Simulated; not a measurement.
Relaxed sheet of GaH$_{2}$N (a trial structure of the chair type), cell area A = 8.909 Å²:

```xyz
4
Lattice="3.2073 0.0000 0.0000 -1.6037 2.7776 0.0000 0.0000 0.0000 32.0000" Properties=species:S:1:pos:R:3 pbc="T T F"
Ga    0.0000    1.8518   16.3572
N     1.6037    0.9259   15.6361
H     0.0000    1.8518   17.9048
H     1.6037    0.9259   14.6119
```

Computed with an electronic-structure code, DFT PBE+D3(BJ), scalar-relativistic, plane waves, PAW. Settings: cutoff 420 eV, Γ-centred mesh 9×9×1 on the computed 4-atom cell, Gaussian smearing of 0.02 eV; no spin polarisation. No periodic images along c.

Under strain along x with y held, atoms relaxed, stress positive in compression; ΔE is the free energy at this smearing, of which the stress is the derivative:

| strain (%) | σxx (N/m) | σyy (N/m) | ΔE (meV/cell) | thickness (Å) |
| --- | --- | --- | --- | --- |
| -2 | 1.635 | 0.546 | 8.94 | 3.302 |
| +2 | -1.460 | -0.491 | 8.17 | 3.284 |

**Question.** Which in-plane elastic constants follow from the stresses?

**Answer.** Central differences over Δε = 0.04 give C11 = 77.4 N/m from the stress along the strain and C12 = 25.9 N/m from the stress across it. The sheet is hexagonal, so C22 = C11: Poisson's ratio is C12/C11 = 0.34, Young's modulus (C11² − C12²)/C11 = 69 N/m and the shear modulus (C11 − C12)/2 = 25.7 N/m.

**Question.** Do the energies agree?

**Answer.** The second difference [ΔE(−ε) + ΔE(+ε)]/(A·ε²) = (8.94 + 8.17) meV/(8.909 Å² × 0.0004) × 16.02 N/m per eV/Å² = 76.9 N/m should equal C11 = 77.4 N/m; they differ by 0.6 %, so the two routes agree. The stress in compression and in tension differ in size because of the third-order constants.

**Question.** The unstrained thickness between the outer atoms is 3.293 Å. How does it respond?

**Answer.** d ln t/dε = (3.284 − 3.302)/(3.293 × 0.04) = -0.14: the sheet thins as it is stretched, as its bonds turn towards the plane.

**Question.** The gap on the k mesh is 2.874 eV at −2 %, 2.975 eV unstrained and 2.931 eV at +2 %. What is its slope?

**Answer.** On the stretched side -22 meV a percent, on the compressed side 50 meV a percent. The slopes differ, though both band edges stay at the same k points of the mesh: the gap curves with strain, or bands of different character cross there.

The sheet resists small uniform in-plane strain of any direction, since both C11 − C12 and C11 + C12 are positive, but it is compliant. With hydrogen saturating gallium and nitrogen, the layer is a buckled network of polar, sp³-like σ bonds, which can take up strain by opening bond angles as well as by stretching bonds. The thinning under tension fits this picture and probably comes mainly from flattening of the Ga–N layer, as the stiff Ga–H and N–H bonds stand along the normal.

The gap is largest in the unstrained sheet and falls under either sign of strain. Symmetry offers a likely reason: uniaxial strain removes the threefold axis and splits a degenerate pair of in-plane, N 2p-like states. If that pair forms the valence band top, one member rises whichever way the sheet is strained, and an additional change of the gap that reverses sign with the strain would make the two slopes unequal in size. The positive elastic constants do not establish stability against finite-wavelength phonons or loss of hydrogen.

Wall time of the runs with 4 atoms in the input, where recorded: PBE+D3(BJ) cell relaxation, 16 s; PBE+D3(BJ) relaxation (3 runs), 51 to 57 s each. They ran on one thread (processor not recorded). This isn't a like-for-like benchmark. The program was a development build.
